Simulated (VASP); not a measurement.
# HfO2 (111), 5 units in VASP

Wanted: how HfO2 (111), 5 units relaxes, and what it costs to take an electron out.

Method: PBE; plane waves and PAW (O, Hf), in VASP 6.6.1.

This is a report of a sequence of runs, with most program output left out.

**1. The starting structure**

The cell holds 15 atoms: 10 O and 5 Hf. Cell: a = 3.592 Å, b = 3.592 Å, c = 31.198 Å, α = 90.0°, β = 90.0°, γ = 120.0°. It derives from HfO2 (fluorite HfO2). Vacuum lies along c.

As a file:

```xyz
15
Lattice="3.5921 0.0000 0.0000 -1.7961 3.1109 0.0000 0.0000 0.0000 31.1982" Properties=species:S:1:pos:R:3
O     1.7961    1.0370    9.0000
O     0.0000    0.0000   10.4665
O     0.0000    2.0739   11.9329
O     1.7961    1.0370   13.3994
O     0.0000    0.0000   14.8659
O     0.0000    2.0739   16.3323
O     1.7961    1.0370   17.7988
O     0.0000    0.0000   19.2653
O     0.0000    2.0739   20.7318
O     1.7961    1.0370   22.1982
Hf    0.0000    2.0739    9.7332
Hf    0.0000    0.0000   12.6662
Hf    1.7961    1.0370   15.5991
Hf    0.0000    2.0739   18.5321
Hf    0.0000    0.0000   21.4650
```

**2. Surface relaxation**

All atoms relax at the fixed cell.

INCAR

```
SYSTEM = HfO2
PREC = Normal
ENCUT = 400
EDIFF = 1E-05
NELM = 120
ISMEAR = 0
SIGMA = 0.05
LREAL = Auto
ALGO = Fast
GGA = PE
NBANDS = 55
LASPH = .TRUE.
LORBIT = 11
LWAVE = .FALSE.
LCHARG = .FALSE.
KPAR = 4
IBRION = 2
NSW = 40
ISIF = 2
EDIFFG = -0.03
POTIM = 0.4
MAXMIX = 40
IDIPOL = 3
LDIPOL = .TRUE.
DIPOL = 0.5 0.5 0.5
```

POSCAR

```
HfO2
1.0
    3.5921024500      0.0000000000      0.0000000000
   -1.7960512200      3.1108519700      0.0000000000
    0.0000000000      0.0000000000     31.1982271537
O Hf
10 5
Direct
    0.6666666700      0.3333333300      0.2884779304
    0.0000000000      0.0000000000      0.3354828347
    0.3333333300      0.6666666700      0.3824877391
    0.6666666700      0.3333333300      0.4294926435
    0.0000000000      0.0000000000      0.4764975478
    0.3333333300      0.6666666700      0.5235024522
    0.6666666700      0.3333333300      0.5705073565
    0.0000000000      0.0000000000      0.6175122609
    0.3333333300      0.6666666700      0.6645171653
    0.6666666700      0.3333333300      0.7115220696
    0.3333333300      0.6666666700      0.3119803825
    0.0000000000      0.0000000000      0.4059901913
    0.6666666700      0.3333333300      0.5000000000
    0.3333333300      0.6666666700      0.5940098087
    0.0000000000      0.0000000000      0.6880196175
```

KPOINTS

```
Automatic mesh
0
Gamma
12 12 1
0 0 0
```

The projector-augmented-wave data sets are O and Hf (PBE family, release 64).

Launch:

```console
$ mpirun -np 4 vasp_std
```

Run time: 5.2 min. Hardware: 4 MPI ranks of Intel Xeon 6975P-C (Granite Rapids), shared host; peak memory 1.4 GiB; 18 min of CPU time.

The gap is read on the k-mesh alone, so it is an upper bound where the band edges lie off the mesh. The data set Hf keeps the semicore shell frozen, which is cheaper and a little less accurate. The run keeps the 12 symmetry operations of its start, so it cannot find a distortion of lower symmetry.

Relaxation path (22 of 25):

```
step  energy less that of the first step (eV)  largest force (eV/Å)
   1                                   0.0000                1.1579
   2                                  -0.0662                0.5208
   3                                  -0.0688                0.4874
   4                                  -0.0830                0.1334
   6                                  -0.0849                0.0652
   7                                  -0.0849                0.0620
   8                                  -0.0858                0.0502
   9                                  -0.0864                0.0681
  10                                  -0.0869                0.1030
  11                                  -0.0876                0.0716
  12                                  -0.0889                0.1100
  14                                  -0.0899                0.0594
  15                                  -0.0900                0.0855
  16                                  -0.0900                0.1680
  17                                  -0.0905                0.1386
  18                                  -0.0905                0.1243
  19                                  -0.0913                0.0693
  20                                  -0.0918                0.1112
  22                                  -0.0918                0.0864
  23                                  -0.0922                0.0599
  24                                  -0.0925                0.0405
  25                                  -0.0927                0.0244
```

The atoms that moved most (Å):

```csv
atom,dx,dy,dz,length
Hf11,0.000,0.000,0.086,0.086
Hf15,0.000,0.000,-0.086,0.086
O2,0.000,0.000,0.073,0.073
O9,0.000,0.000,-0.073,0.073
O1,0.000,0.000,0.037,0.037
O10,0.000,0.000,-0.037,0.037
O3,0.000,0.000,0.012,0.012
O8,0.000,0.000,-0.012,0.012
```

The relaxed structure:

```cif
data_structure
_symmetry_space_group_name_H-M 'P 1'
_symmetry_Int_Tables_number 1
_cell_length_a 3.5921
_cell_length_b 3.5921
_cell_length_c 31.1982
_cell_angle_alpha 90.000
_cell_angle_beta 90.000
_cell_angle_gamma 120.000
_cell_volume 348.62
loop_
_atom_site_label
_atom_site_type_symbol
_atom_site_fract_x
_atom_site_fract_y
_atom_site_fract_z
_atom_site_occupancy
O1 O 0.66667 0.33333 0.28965 1
O2 O 0.00000 0.00000 0.33782 1
O3 O 0.33333 0.66667 0.38288 1
O4 O 0.66667 0.33333 0.42952 1
O5 O 0.00000 0.00000 0.47685 1
O6 O 0.33333 0.66667 0.52315 1
O7 O 0.66667 0.33333 0.57048 1
O8 O 0.00000 0.00000 0.61712 1
O9 O 0.33333 0.66667 0.66218 1
O10 O 0.66667 0.33333 0.71035 1
Hf11 Hf 0.33333 0.66667 0.31472 1
Hf12 Hf 0.00000 0.00000 0.40632 1
Hf13 Hf 0.66667 0.33333 0.50000 1
Hf14 Hf 0.33333 0.66667 0.59368 1
Hf15 Hf 0.00000 0.00000 0.68528 1
```

This step gave:

* electronic cycles: 170
* electrons: 80
* free energy (TOTEN): -150.5373 eV
* Fermi energy: -1.353 eV
* labelled metallic, from the levels on this mesh: no
* dipole moment: 0, 0, 0 e·Å
* gap on the k-mesh: 3.945 eV
* least direct gap on the k-mesh: 3.945 eV

The run ended after 25 ionic steps, 0.093 eV below its first step, once the forces on the free atoms met EDIFFG = -0.03.

Only the dipole across the slab is computed (IDIPOL = 3); zeros along the plane are no results.

**3. Potential and states of the slab**

A static run writes the electrostatic potential without exchange and correlation (LVHAR), which is flat in the vacuum and gives the level to count from. The dipole correction cancels the field that unlike faces would set up across the vacuum.

INCAR

```
SYSTEM = HfO2
PREC = Normal
ENCUT = 400
EDIFF = 1E-06
NELM = 120
ISMEAR = 0
SIGMA = 0.05
LREAL = Auto
ALGO = Fast
GGA = PE
NBANDS = 74
LASPH = .TRUE.
LORBIT = 11
LWAVE = .FALSE.
LCHARG = .TRUE.
IDIPOL = 3
LDIPOL = .TRUE.
DIPOL = 0.5 0.5 0.5
LVHAR = .TRUE.
LVACPOTAV = .TRUE.
LELF = .TRUE.
NEDOS = 1500
```

POSCAR

```
HfO2
1.0
    3.5921024500      0.0000000000      0.0000000000
   -1.7960512200      3.1108519700      0.0000000000
    0.0000000000      0.0000000000     31.1982271537
O Hf
10 5
Direct
    0.6666666700      0.3333333300      0.2896525620
    0.0000000000      0.0000000000      0.3378219992
    0.3333333300      0.6666666700      0.3828773857
    0.6666666700      0.3333333300      0.4295227733
    0.0000000000      0.0000000000      0.4768465815
    0.3333333300      0.6666666700      0.5231534185
    0.6666666700      0.3333333300      0.5704772267
    0.0000000000      0.0000000000      0.6171226143
    0.3333333300      0.6666666700      0.6621780008
    0.6666666700      0.3333333300      0.7103474380
    0.3333333300      0.6666666700      0.3147237085
    0.0000000000      0.0000000000      0.4063213504
    0.6666666700      0.3333333300      0.5000000000
    0.3333333300      0.6666666700      0.5936786496
    0.0000000000      0.0000000000      0.6852762915
```

KPOINTS is that of step 2.

Launch:

```console
$ mpirun -np 4 vasp_std
```

Wall time 58 s (4 MPI ranks); peak memory 0.72 GiB.

This step gave:

```yaml
electronic_cycles: 23
fermi_energy: -1.391 eV
vacuum_levels: 5.252, 5.252 eV
ionisation_potentials_of_the_upper_and_lower_face: 6.874, 6.874 eV
electron_affinities_of_the_upper_and_lower_face: 2.931, 2.931 eV
gap_on_the_k_mesh: 3.943 eV
least_direct_gap_on_the_k_mesh: 3.943 eV
```

The density of states has structure finer than the step of the table below, so its rows give means over 1 eV, whole bins alone (the curve runs from -12.0 to 11.8 eV). Peaks (eV: height): total -0.7: 18.5, 4.4: 19.8, 4.7: 22.2, 8.8: 19.5; O s -3.5: 0.178, 5.9: 0.392, 7.1: 1.04; O p -4.3: 8.93, -1.6: 10.7, -0.7: 12.7, -0.5: 10.2; Hf s -5.4: 0.786, -4.3: 1.08, -3.5: 1.17, -3.2: 0.672; Hf p -4.8: 0.886, -1.6: 0.934, -0.7: 0.868, 5.9: 0.843.

Means over bins of 0.094 eV. Density of states against energy, zero at the valence-band top; means over each step; values in states/eV/cell:

```csv
energy (eV),total,O s,O p,Hf s,Hf p,Hf d
-7,0,0,0,0,0,0
-6,1.30,0.00555,0.567,0.206,0.0271,0.180
-5,8.63,0.0285,4.18,0.386,0.414,2.01
-4,11.9,0.0737,6.24,0.604,0.601,2.26
-3,8.04,0.105,4.50,0.401,0.383,1.16
-2,11.1,0.0890,6.86,0.179,0.626,1.33
-1,14.3,0.0532,9.69,0.102,0.687,1.43
0,4.66,0.0111,3.31,0.00719,0.107,0.177
1,0,0,0,0,0,0
2,0,0,0,0,0,0
3,0,0,0,0,0,0
4,4.96,0.0143,0.439,0.159,0.0415,3.62
5,15.2,0.0510,1.25,0.201,0.168,11.8
6,3.84,0.104,0.385,0.0903,0.208,1.89
7,8.46,0.615,0.397,0.0888,0.224,5.17
8,10.6,0.381,1.27,0.0827,0.238,5.92
9,11.6,0.127,2.07,0.101,0.142,5.92
10,7.59,0.105,1.29,0.218,0.143,2.28
11,5.79,0.0777,0.686,0.193,0.201,0.712
```

The planar average of the electrostatic potential oscillates, so the rows of the table below give means over windows of 1.46 Å about each position, cut where the curve ends. Its maxima inside the range that stand out by 2 % of the span (Å: eV): 9.7: -5.89, 11.2: 2.02, 12.7: -6.56, 14.1: 2.28, 15.6: -6.48, 17.1: 2.28, 18.5: -6.56, 20.0: 2.02, 21.4: -5.89. Its minima: 9.3: -7.30, 10.3: -8.01, 12.2: -8.34, 13.2: -8.42, 15.1: -8.35, 16.1: -8.35, 18.0: -8.42, 19.0: -8.34, 20.9: -8.01, 21.9: -7.30.

Zero at the Fermi level. Planar average of the electrostatic potential against height; means over each step:

| height (Å) | planar average of the electrostatic potential (eV) |
| --- | --- |
| 0.73 | 6.65 |
| 2.19 | 6.65 |
| 3.65 | 6.65 |
| 5.11 | 6.65 |
| 6.57 | 6.63 |
| 8.03 | 4.69 |
| 9.49 | -6.16 |
| 10.95 | -2.70 |
| 12.41 | -7.09 |
| 13.87 | -2.36 |
| 15.33 | -7.05 |
| 16.79 | -2.34 |
| 18.25 | -7.09 |
| 19.71 | -2.65 |
| 21.17 | -6.65 |
| 22.63 | 0.308 |
| 24.09 | 6.55 |
| 25.55 | 6.65 |
| 27.01 | 6.65 |
| 28.47 | 6.65 |
| 29.93 | 6.65 |

Density of states in the PAW spheres, an atom over height of the layer and energy from the Fermi level.

Ten even steps from '0' (0.00 states/eV) to '9' (1.61 states/eV), each cell a mean:
```
000000000000000
000000000000000
814101000101418
927313404313729
836324727423638
533537737735335
631527323725136
322423323324223
333412323214333
112112212211211
235224323422532
145333333333541
146543454345641
034553454355430
022575464575220
000222121222000
000110000011000
000000010000000
000000000000000
000000000000000
000000000000000
000000000000000
```
Columns: height of the layer (Å) from 9 to 22.2 (not evenly spaced); rows upwards: energy from the Fermi level (eV) from -7.9 to 0.5.

Electrostatic potential energy in the ca plane at fractional y = 0.000, with atoms of O and Hf within 0.2 Å of it. With pseudopotentials it is smooth inside the atoms' cores, unlike the true potential.

Values in eV, 5 rows by 16 columns, each cell a mean:
```
  5   5   5   5   5   5   5   3  -5 -17 -12 -25  -7 -20  -1   2
  5   5   5   5   5   5   5   1  -4   0  -2  -7   0  -2  -5   1
  5   5   5   5   5   5   5   0  -9  -2   2   1   2  -4  -8   0
  5   5   5   5   5   5   5   2  -3  -1  -4 -12  -2  -2  -3   1
  5   5   5   5   5   5   5   3  -8 -24 -14 -28  -9 -28  -3   2
```
Columns run along c (16.0 Å, from fractional 0.05 to 0.56 of the cell; values clipped at the 3rd and 97th percentile), rows up along a (3.6 Å). Atoms in or near the plane, at fractional coordinates: O at (0.34, 0.00), O at (0.48, 0.00), Hf at (0.41, 0.00).

Valence density in the ca plane at fractional y = 0.000, with atoms of O and Hf within 0.2 Å of it. It is the smooth field of the valence electrons, not physical close to the nuclei.

Ten steps, logarithmic in the rise over the least value, from '0' (0.0 e/Å³) to '9' (7.2 e/Å³), each cell a mean:
```
00000000000000000000013589853222223689852100
00000000000000000000112456532222222456532111
00000000000000000001222233222222222233322221
00000000000000000012333221122332332111233322
00000000000000000012333211123332332111233332
00000000000000000001232222222222222222223322
00000000000000000001112344422222222344432111
00000000000000000000012578743222223578642100
00000000000000000000013699863222234699852100
```
Columns run along c (16.0 Å, from fractional 0.05 to 0.56 of the cell), rows up along a (3.6 Å). Atoms in or near the plane, at fractional coordinates: O at (0.34, 0.00), O at (0.48, 0.00), Hf at (0.41, 0.00).

ELF in the ca plane at fractional y = 0.000, with atoms of O and Hf within 0.2 Å of it. It is the smooth field of the valence electrons, not physical close to the nuclei.

Ten even steps from '0' (0.00 × 1e-1) to '9' (8.14 × 1e-1), each cell a mean:
```
00000000000000000011004998995000015997984000
00000000000000000232211599851000001589951000
00000000000000000012231134311210121135311210
00000000000000000168874100014421353100024521
00000000000000003246775200025521355200026631
00000000000000000024652111112321232111112321
00000000000000000232211368631100011368621110
00000000000000000000002899983000003899972000
00000000000000000000005985896100016985895100
```
Columns run along c (16.0 Å, from fractional 0.05 to 0.56 of the cell), rows up along a (3.6 Å). Atoms in or near the plane, at fractional coordinates: O at (0.34, 0.00), O at (0.48, 0.00), Hf at (0.41, 0.00).

The density of states holds every band computed, so its fall toward the upper end of the range is no gap.

The map of layer states is cut here 0.5 eV above the Fermi level, so it leaves out the states above that.

The vacuum level lies 6.87 eV above the highest filled level at the upper face; both faces agree, as the slab has next to no dipole.

The program found no field-free point at its default tolerance, but its printed level agrees with the flat part of the planar average.

**4. The slab in a field, field -0.1**

A field across the slab, with the atoms held, gives the electronic response: the dipole changes linearly with the field, and the energy has a linear term from the slab's own dipole and a quadratic one from its polarisability.

INCAR

```
SYSTEM = HfO2
PREC = Normal
ENCUT = 400
EDIFF = 1E-06
NELM = 120
ISMEAR = 0
SIGMA = 0.05
LREAL = Auto
ALGO = Fast
GGA = PE
NBANDS = 55
LASPH = .TRUE.
LORBIT = 11
LWAVE = .FALSE.
LCHARG = .FALSE.
KPAR = 4
IDIPOL = 3
LDIPOL = .TRUE.
DIPOL = 0.5 0.5 0.5
EFIELD = -0.1
LVHAR = .TRUE.
```

POSCAR is that of step 3.

KPOINTS is that of step 3.

Launch:

```console
$ mpirun -np 4 vasp_std
```

Run time: 41 s. Hardware: 4 MPI ranks; peak memory 1.2 GiB.

This step gave:

```yaml
electronic_cycles: 24
free_energy_toten: -150.5411 eV
fermi_energy: -1.350 eV
dipole_moment: 0, 0, -0.07504 e·Å
gap_on_the_k_mesh: 3.887 eV
least_direct_gap_on_the_k_mesh: 3.887 eV
```

The planar average of the electrostatic potential oscillates, so the rows of the table below give means over windows of 1.46 Å about each position, cut where the curve ends. Its maxima inside the range that stand out by 2 % of the span (Å: eV): 6.9: 6.32, 9.7: -6.04, 11.2: 1.89, 12.7: -6.66, 14.1: 2.21, 15.6: -6.53, 17.1: 2.27, 18.5: -6.54, 20.0: 2.06, 21.4: -5.82, 30.8: 7.52. Its minima: 0.4: 5.70, 9.3: -7.46, 10.3: -8.15, 12.2: -8.44, 13.2: -8.51, 15.1: -8.40, 16.1: -8.38, 18.0: -8.41, 19.0: -8.31, 20.9: -7.95, 21.9: -7.22.

Zero at the Fermi level. The planar average of the electrostatic potential by height; means over each step:

| height (Å) | planar average of the electrostatic potential (eV) |
| --- | --- |
| 0.73 | 5.82 |
| 2.19 | 5.88 |
| 3.65 | 6.02 |
| 5.11 | 6.17 |
| 6.57 | 6.29 |
| 8.03 | 4.48 |
| 9.49 | -6.32 |
| 10.95 | -2.83 |
| 12.41 | -7.20 |
| 13.87 | -2.43 |
| 15.33 | -7.09 |
| 16.79 | -2.36 |
| 18.25 | -7.07 |
| 19.71 | -2.61 |
| 21.17 | -6.59 |
| 22.63 | 0.408 |
| 24.09 | 6.75 |
| 25.55 | 6.99 |
| 27.01 | 7.14 |
| 28.47 | 7.29 |
| 29.93 | 7.43 |

Force by atom:

```
atom  x (eV/Å)  y (eV/Å)  z (eV/Å)   size
  O1     0.000     0.000    -0.067  0.067
  O2     0.000     0.000    -0.033  0.033
  O3     0.000     0.000    -0.041  0.041
  O4     0.000     0.000    -0.030  0.030
  O5     0.000     0.000    -0.076  0.076
  O6     0.000     0.000    -0.032  0.032
  O7     0.000     0.000    -0.079  0.079
  O8     0.000     0.000    -0.058  0.058
  O9     0.000     0.000    -0.073  0.073
 O10     0.000     0.000    -0.026  0.026
Hf11     0.000     0.000     0.113  0.113
Hf12     0.000     0.000     0.111  0.111
Hf13     0.000     0.000     0.108  0.108
Hf14     0.000     0.000     0.106  0.106
Hf15     0.000     0.000     0.076  0.076
```

VASP counts the dipole in electrons times Å, so a positive number points the physical dipole along −c. A positive EFIELD is likewise a physical field along −c.

Energy at zero smearing: -150.54109 eV.

(Part 1 of 2 ends here.)

[Lines on the potential files, build, host, timing and source positions are cut from VASP's logs without a mark.]

[Logs are printed without paths, hosts, clocks, repeated set-up lines and the standing remarks that a program may print on its own settings, such as how far it seeks lower states.]

[Hosts, paths, dates, database ids (printed as entryN), source tags and the programs' standing remarks are cut or masked in the printed files.]

[In band tables of VASP the shares of atoms and orbitals are scaled to a sum of 1 inside the atoms' spheres.]

[Runs that stopped without an error message from VASP are left out.]
